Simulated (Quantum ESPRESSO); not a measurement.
# CuO (P4/nmm) in Quantum ESPRESSO: reference runs

Reference runs on CuO: the cell as given and a disturbed copy.

Everything below comes from runs of Quantum ESPRESSO 7.5. Logs are shortened: lines on timing, memory, paths and dates and some standing lists are left out, and cuts for length are marked.

### 1 Starting point

It takes space group P4/nmm (No. 129, tetragonal). Conventional cell: a = 3.175 Å, b = 3.175 Å, c = 4.650 Å, α = 90.00°, β = 90.00°, γ = 90.00°. Around Cu (site symmetry -4m2) lie 4 O at 2.02 Å and 4 Cu at 2.25 Å. O (site symmetry 4mm) has 4 Cu at 2.02 Å as nearest neighbours.

The cell was built by a generator and needn't be a form met in nature.

### 2 Single point, PBE

File pw.in:

```
&CONTROL
  calculation = 'scf'
  prefix = 'pwscf'
  outdir = './tmp'
  pseudo_dir = './pseudo'
  tprnfor = .true.
  tstress = .true.
  disk_io = 'nowf'
/
&SYSTEM
  ibrav = 0
  nat = 4
  ntyp = 2
  ecutwfc = 55
  ecutrho = 440
  nbnd = 25
  occupations = 'smearing'
  smearing = 'fd'
  degauss = 0.00367493
/
&ELECTRONS
  conv_thr = 8d-10
  electron_maxstep = 120
  mixing_beta = 0.5
/
ATOMIC_SPECIES
Cu    63.5460 Cu.paw.z_11.ld1.psl.v1.0.0-low.upf
O     15.9990 O.pbe-n-kjpaw_psl.0.1.UPF
CELL_PARAMETERS angstrom
   3.1754955000    0.0000000000    0.0000000000
   0.0000000000    3.1754955000    0.0000000000
   0.0000000000    0.0000000000    4.6495318700
ATOMIC_POSITIONS crystal
Cu     0.0000000000    0.0000000000    0.0000000000
Cu     0.5000000000    0.5000000000    0.0000000000
O      0.5000000000    0.0000000000    0.2670000000
O      0.0000000000    0.5000000000    0.7330000000
K_POINTS automatic
8 8 6 0 0 0
```

Potentials or basis: SSSP 1.3 efficiency PBE.

Started as:

```console
$ OMP_NUM_THREADS=1 pw.x -in pw.in > pw.out
```

pw.out:

```text
This program is part of the open-source Quantum ESPRESSO suite
     for quantum simulation of materials; please cite
         "P. Giannozzi et al., J. Phys.:Condens. Matter 21 395502 (2009);
         "P. Giannozzi et al., J. Phys.:Condens. Matter 29 465901 (2017);
         "P. Giannozzi et al., J. Chem. Phys. 152 154105 (2020);
     in publications or presentations arising from this work. More details at

     file Cu.paw.z_11.ld1.psl.v1.0.0-low.upf: wavefunction(s)  4S 3D renormalized
     file O.pbe-n-kjpaw_psl.0.1.UPF: wavefunction(s)  2P renormalized
     Message from routine setup:
     using ibrav=0 with symmetry is DISCOURAGED, use correct ibrav instead

     G-vector sticks info
     --------------------
     sticks:   dense  smooth     PW     G-vecs:    dense   smooth      PW
     Sum        1265     633    193                49339    17385    2983

     Using Slab Decomposition

     bravais-lattice index     =            0
     lattice parameter (alat)  =       6.0008  a.u.
     unit-cell volume          =     316.3944 (a.u.)^3
     number of atoms/cell      =            4
     number of atomic types    =            2
     number of electrons       =        34.00
     number of Kohn-Sham states=           25
     kinetic-energy cutoff     =      55.0000  Ry
     charge density cutoff     =     440.0000  Ry
     scf convergence threshold =      8.0E-10
     mixing beta               =       0.5000
     number of iterations used =            8  plain     mixing
     Exchange-correlation= SLA  PW   PBX  PBC
                           (   1   4   3   4   0   0   0)

     celldm(1)=   6.000817  celldm(2)=   0.000000  celldm(3)=   0.000000
     celldm(4)=   0.000000  celldm(5)=   0.000000  celldm(6)=   0.000000

     crystal axes: (cart. coord. in units of alat)
               a(1) = (   1.000000   0.000000   0.000000 )
               a(2) = (   0.000000   1.000000   0.000000 )
               a(3) = (   0.000000   0.000000   1.464191 )

     reciprocal axes: (cart. coord. in units 2 pi/alat)
               b(1) = (  1.000000  0.000000  0.000000 )
               b(2) = (  0.000000  1.000000  0.000000 )
               b(3) = (  0.000000  0.000000  0.682971 )

     PseudoPot. # 1 for Cu read from file:
     Cu.paw.z_11.ld1.psl.v1.0.0-low.upf
     Pseudo is Projector augmented-wave + core cor, Zval = 11.0
     Generated using &quot;atomic&quot; code by A. Dal Corso  v.6.3MaX
     Shape of augmentation charge: PSQ
     Using radial grid of 1199 points,  6 beta functions with:
                l(1) =   0
                l(2) =   0
                l(3) =   1
                l(4) =   1
                l(5) =   2
                l(6) =   2
     Q(r) pseudized with 0 coefficients

     PseudoPot. # 2 for O  read from file:
     O.pbe-n-kjpaw_psl.0.1.UPF
     Pseudo is Projector augmented-wave + core cor, Zval =  6.0
     Generated using "atomic" code by A. Dal Corso  v.5.0.99 svn rev. 10869
     Shape of augmentation charge: BESSEL
     Using radial grid of 1095 points,  4 beta functions with:
                l(1) =   0
                l(2) =   0
                l(3) =   1
                l(4) =   1
     Q(r) pseudized with 0 coefficients

     atomic species   valence    mass     pseudopotential
     Cu               11.00    63.54600     Cu( 1.00)
     O                 6.00    15.99900     O ( 1.00)

     16 Sym. Ops., with inversion, found ( 8 have fractional translation)

   Cartesian axes

     site n.     atom                  positions (alat units)
         1        Cu     tau(   1) = (   0.0000000   0.0000000   0.0000000  )
         2        Cu     tau(   2) = (   0.5000000   0.5000000   0.0000000  )
         3        O      tau(   3) = (   0.5000000   0.0000000   0.3909390  )
         4        O      tau(   4) = (   0.0000000   0.5000000   1.0732520  )

     number of k points=    60  Fermi-Dirac smearing, width (Ry)=  0.0037
                       cart. coord. in units 2pi/alat
        k(    1) = (   0.0000000   0.0000000   0.0000000), wk =   0.0052083
        k(    2) = (   0.0000000   0.0000000   0.1138285), wk =   0.0104167
        k(    3) = (   0.0000000   0.0000000   0.2276570), wk =   0.0104167
        k(    4) = (   0.0000000   0.0000000  -0.3414855), wk =   0.0052083
        k(    5) = (   0.0000000   0.1250000   0.0000000), wk =   0.0208333
        k(    6) = (   0.0000000   0.1250000   0.1138285), wk =   0.0416667
[... 52 lines left out ...]
        k(   59) = (  -0.5000000  -0.5000000   0.2276570), wk =   0.0104167
        k(   60) = (  -0.5000000  -0.5000000  -0.3414855), wk =   0.0052083

     Dense  grid:    49339 G-vectors     FFT dimensions: (  48,  48,  60)

     Smooth grid:    17385 G-vectors     FFT dimensions: (  30,  30,  45)

     Initial potential from superposition of free atoms

     starting charge      33.9995, renormalised to      34.0000
     Starting wfcs are   26 randomized atomic wfcs

     Self-consistent Calculation

     iteration #  1     ecut=    55.00 Ry     beta= 0.50
     Davidson diagonalization with overlap
     ethr =  1.00E-02,  avg # of iterations =  5.2

     total energy              =    -508.24457170 Ry
     estimated scf accuracy    <       1.56188344 Ry

     iteration #  2     ecut=    55.00 Ry     beta= 0.50
     Davidson diagonalization with overlap
     ethr =  4.59E-03,  avg # of iterations =  2.0
[... 50 lines left out ...]
     total energy              =    -509.14276612 Ry
     estimated scf accuracy    <       0.00000013 Ry

     iteration # 10     ecut=    55.00 Ry     beta= 0.50
     Davidson diagonalization with overlap
     ethr =  3.89E-10,  avg # of iterations =  1.4

     End of self-consistent calculation

          k = 0.0000 0.0000 0.0000 (  2165 PWs)   bands (ev):

   -11.8734 -11.0646   0.2436   1.2493   1.7533   1.7533   2.1691   3.0507
     3.0507   4.8269   4.8417   5.4206   5.6047   5.6047   6.1946   6.3476
     7.1090   7.1090   7.8028  13.1562  17.6036  17.6036  18.7896  18.9318
    21.6637

          k = 0.0000 0.0000 0.1138 (  2181 PWs)   bands (ev):

   -11.8309 -11.1113   0.2856   1.1597   1.7238   1.7238   2.1692   3.0919
     3.0919   4.8333   4.8471   5.4206   5.6288   5.6288   6.1656   6.1946
     7.0681   7.0681   8.2273  12.9958  17.6003  17.6003  18.8938  19.1168
    21.3002
[... 393 lines left out ...]
          k =-0.5000-0.5000 0.2277 (  2184 PWs)   bands (ev):

   -11.0190 -11.0190   0.8389   0.8389   2.6157   2.6157   2.9013   2.9013
     3.3851   3.3851   3.9882   3.9882   4.9604   4.9604   5.0335   5.0335
     6.3655   6.3655  12.9199  12.9199  15.9247  15.9247  20.1719  20.1719
    21.0558

          k =-0.5000-0.5000-0.3415 (  2152 PWs)   bands (ev):

   -11.0186 -11.0186   0.9053   0.9053   2.5254   2.5254   2.9505   2.9505
     3.4125   3.4125   3.8931   3.8931   4.9073   4.9073   5.0335   5.0335
     6.3898   6.3898  13.1690  13.1690  15.9241  15.9241  20.0565  20.0567
    20.5967

     the Fermi energy is     6.6770 ev

!    total energy              =    -509.14276614 Ry
     total all-electron energy =     -6920.596083 Ry
     estimated scf accuracy    <          5.4E-10 Ry
     smearing contrib. (-TS)   =      -0.00421866 Ry
     internal energy E=F+TS    =    -509.13854748 Ry

     The total energy is F=E-TS. E is the sum of the following terms:
     one-electron contribution =    -153.06418594 Ry
     hartree contribution      =     113.73115420 Ry
     xc contribution           =    -103.96971331 Ry
     ewald contribution        =    -167.04929138 Ry
     one-center paw contrib.   =    -198.78651105 Ry

     convergence has been achieved in  10 iterations

     Forces acting on atoms (cartesian axes, Ry/au):

     atom    1 type  1   force =     0.00000000    0.00000000    0.00000000
     atom    2 type  1   force =     0.00000000    0.00000000    0.00000000
     atom    3 type  2   force =     0.00000000    0.00000000   -0.03437981
     atom    4 type  2   force =     0.00000000    0.00000000    0.03437981

     Total force =     0.048620     Total SCF correction =     0.000034

     Computing stress (Cartesian axis) and pressure

          total   stress  (Ry/bohr**3)                   (kbar)     P=      167.76
   0.00200062   0.00000000   0.00000000          294.30        0.00        0.00
   0.00000000   0.00200062   0.00000000            0.00      294.30        0.00
   0.00000000   0.00000000  -0.00058007            0.00        0.00      -85.33

=------------------------------------------------------------------------------=
   JOB DONE.
=------------------------------------------------------------------------------=
```

Wall time 49 s (1 thread of Arm Neoverse V2, shared host); peak memory 0.27 GiB.

What came out:

- Free energy: -6927.2402 eV
- Pressure: 16.8 GPa
- Largest force: 0.884 eV/Å
- Band gap on the k mesh: none (metal or under the smearing width)

Forces on the atoms (eV/Å):
```
Cu   0.000  0.000  0.000
Cu   0.000  0.000  0.000
O    0.000  0.000 -0.884
O    0.000  0.000  0.884
```

Caveat: so large a pressure means that the cell lies far from this level's equilibrium, or that cutoff or potentials fall short; the run has no spin polarisation; semilocal functionals often make such compounds metallic where correlation or magnetic order opens a gap, which also shifts bond lengths.

### 3 Single point, PBE (atoms moved at random, drawn with an rms of 0.05 Å)

pw.in: that of step 2 with these lines changed.

```diff
@@ -33,6 +33,6 @@
 ATOMIC_POSITIONS crystal
-Cu     0.0000000000    0.0000000000    0.0000000000
-Cu     0.5000000000    0.5000000000    0.0000000000
-O      0.5000000000    0.0000000000    0.2670000000
-O      0.0000000000    0.5000000000    0.7330000000
+Cu    -0.0019590000    0.0009470000   -0.0045530000
+Cu     0.4996480000    0.5073270000    0.0017850000
+O      0.5054960000   -0.0039170000    0.2676500000
+O     -0.0021780000    0.5003410000    0.7249710000
 K_POINTS automatic
```

Potentials or basis: SSSP 1.3 efficiency PBE.

Started as:

```console
$ OMP_NUM_THREADS=1 pw.x -in pw.in > pw.out
```

Wall time 2.7 min (1 thread of Arm Neoverse V2, shared host); peak memory 0.37 GiB.

The run converged. Its results:

| Property | Result |
| --- | --- |
| Free energy | -6927.1966 eV |
| Pressure | 15.2 GPa |
| Largest force | 1.182 eV/Å |
| Band gap on the k mesh | none (metal or under the smearing width) |

Forces in eV/Å, atoms in the order of the input:
```
Cu   0.105  0.196 -0.254
Cu  -0.052 -0.335  0.081
O   -0.062  0.112 -1.009
O    0.008  0.027  1.182
```

Stress tensor (GPa, compression positive):
```
 28.14   0.03  -0.26
  0.03  27.86   0.33
 -0.26   0.33 -10.41
```

Levels at points of the mesh, in eV from the Fermi level:
```csv
k point,band 13,band 14,band 15,band 16,band 17,band 18,band 19,band 20,band 21,band 22
"(0.00, 0.00, 0.00)",-1.07,-1.04,-0.46,-0.38,0.41,0.43,1.11,6.53,10.81,10.84
"(0.00, 0.00, -0.50)",-0.95,-0.92,-0.80,-0.46,0.22,0.24,2.72,5.67,10.79,10.83
"(0.00, -0.50, 0.00)",-2.32,-2.29,-0.29,-0.28,-0.06,-0.02,5.14,5.22,10.63,10.67
"(0.00, -0.50, -0.50)",-2.35,-2.31,-0.02,0.02,0.07,0.08,4.95,5.03,9.79,9.82
"(-0.50, -0.50, 0.00)",-1.62,-1.61,-1.53,-1.52,-0.38,-0.38,5.43,5.55,9.13,9.13
"(-0.50, -0.50, -0.50)",-1.77,-1.77,-1.61,-1.60,-0.25,-0.25,6.35,6.46,9.13,9.13
"(-0.50, 0.00, 0.00)",-2.27,-2.25,-0.28,-0.23,0.00,0.03,5.08,5.18,10.63,10.65
"(-0.50, 0.00, 0.50)",-2.30,-2.28,0.04,0.06,0.10,0.13,4.87,5.00,9.78,9.82
```

Caveat: the run has no spin polarisation; semilocal functionals often make such compounds metallic where correlation or magnetic order opens a gap, which also shifts bond lengths.
